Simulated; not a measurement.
Computed properties of SrHfO₃ (cubic perovskite sites, Pm-3m)

All numbers come from a PAW code. Non-magnetic throughout. Whether this structure exists isn't addressed.

The cell is a 5-atom cell of SrHfO₃ built on the cubic perovskite structure (relaxed group Pm-3m); cell and atoms were relaxed with r2SCAN. It is cubic, Pm-3m (No. 221); a = 4.118 Å in the conventional setting, 13.97 Å³ an atom. Around Sr lie 12 O at 2.91 Å; around Hf lie 6 O at 2.06 Å; around O lie 2 Hf at 2.06 Å and 4 Sr at 2.91 Å.

```
Sr Hf O
1.0
     4.11806    0.00000    0.00000
     0.00000    4.11806    0.00000
     0.00000    0.00000    4.11806
Sr Hf O
1 1 3
Direct
  0.00000 0.00000 0.00000
  0.50000 0.50000 0.50000
  0.50000 0.00000 0.50000
  0.50000 0.50000 0.00000
  0.00000 0.50000 0.50000
```

Relaxed lattice by functional, symmetry kept:
```json
{"functional": "PBE", "k mesh": "6×6×6", "a (Å)": "4.150", "volume (Å³/atom)": "14.30"}
{"functional": "r2SCAN", "k mesh": "6×6×6", "a (Å)": "4.118", "volume (Å³/atom)": "13.97"}
{"functional": "PBEsol", "k mesh": "6×6×6", "a (Å)": "4.106", "volume (Å³/atom)": "13.84"}
```

Gaps on the r2SCAN cell, each the least over its mesh and the special points:
```csv
level,k mesh,gap (eV),kind,edges,least direct gap (eV)
PBE,6×6×6,3.82,indirect,R → Γ,4.01
PBE+SOC,6×6×6,3.73,indirect,R → Γ,3.83
r2SCAN,6×6×6,4.37,indirect,R → Γ,4.59
HSE06,4×4×4,5.36,indirect,R → Γ,5.65
PBE0,4×4×4,6.11,indirect,R → Γ,6.40
```
PBE: smearing of 0.02 eV; the others have fixed occupations.
Wave cutoffs: 420 eV, 500 eV (r2SCAN).

HSE06 gives an indirect gap of 5.36 eV, from R to Γ; the least direct gap is 5.65 eV at Γ. Spin-orbit coupling changes the PBE gap by -0.08 eV, to 3.73 eV; at Γ the threefold valence level splits into a fourfold and a twofold level 0.26 eV apart, the fourfold one on top.

r2SCAN covers 36 % of the step from PBE to HSE06. Spin-orbit coupling moves the least or the direct gap by up to 0.18 eV, so it has to be included where a tenth of an eV counts. Among these functionals the gap stays indirect.

On the PBEsol cell (a = 4.106 Å), with PBEsol: One optical level at Γ is imaginary (59i cm⁻¹, printed negative): the cell isn't a minimum and would distort. The clamped-ion dielectric constant comes out as 4.47 in all directions. Born charges, averaged over directions: Sr +2.59, Hf +5.76, O -2.78 e. The program notes that the ground state's band table doesn't vouch for all the bands that the response reads.

Only the levels marked +SOC include spin-orbit coupling.

The meshes of the hybrids are coarse, so their gaps aren't converged to the digits shown.

Cost: 9 timed runs behind this took 2.3 to 49 s of wall time each (median 9.7 s), on 2 threads of AMD EPYC 7R13 (Zen 3), plus one NVIDIA H100 GPU for 4 of the runs. Of these: PBE band structure (5 atoms), 2.3 s on 2 threads; r2SCAN single point (5 atoms), 3 s on 2 threads; PBE relaxation (5 atoms), 7.5 s on 2 threads; r2SCAN relaxation (5 atoms), 9.7 s on 2 threads; PBE0 single point (5 atoms), 48 s on one NVIDIA H100 GPU, with 2 threads; PBEsol phonon run, 49 s on one NVIDIA H100 GPU, with 2 threads. This isn't a like-for-like benchmark. The hosts were shared, so the times are rough. The program was a development build.
